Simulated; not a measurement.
Space group Cm (No. 8). a = 5.400 Å, b = 9.352 Å, c = 3.632 Å, α = 90.00°, β = 90.63°, γ = 90.00°
| atom | site | symmetry | x | y | z |
| --- | --- | --- | --- | --- | --- |
| Na | 2a | m | 0.6044 | 0.0000 | 0.3091 |
| Al | 4b | 1 | 0.6045 | 0.6667 | 0.8091 |
| O | 4b | 1 | 0.4264 | 0.8219 | 0.8112 |
| O | 2a | m | 0.9608 | 0.0000 | 0.8048 |

Equation of state of this NaAl₂O₃ structure (not necessarily the ground state), with shape and atoms relaxed at each volume where symmetry leaves them free. It has no gap at any of these volumes. Theory: DFT PBE, scalar-relativistic, plane waves, PAW.

Plane waves to 420 eV, a k mesh through Γ of 8×8×8 on the computed 6-atom cell and Gaussian smearing (0.10 eV); no spin polarisation.

```
V (Å³/atom)  E − E(largest V) (meV/atom)  P (GPa)
     13.450                        16.65     5.58
     13.909                         3.47     3.73
     14.367                        -4.89     2.21
     14.826                        -9.35     0.99
     15.284                       -10.69     0.00
     15.743                        -9.57    -0.81
     16.201                        -6.47    -1.41
     16.813                         0.00    -2.04
```

Question: Fit a third-order Birch–Murnaghan equation, E = E0 + (9V0B0/16)·[(x − 1)³B0' + (x − 1)²(6 − 4x)] with x = (V0/V)^(2/3), to E(V).

Answer: V0 = 15.29 Å³/atom, B0 = 29 GPa, B0' = 6.6.

The cell was found from a structure generator's guess, not taken from experiment.

Time and hardware: two of the runs behind this (inputs of 6 atoms; 1 unconverged or failed) lasted 2.2 min of wall time each, on one thread of Arm Neoverse N1. Launch command: `dft run input.yaml --threads 1 --pin off --max-ram 2560MiB --backend cpu --events-out ev --progress --plain --runs-dir out`. The hosts were shared with other jobs. The program was a development build.
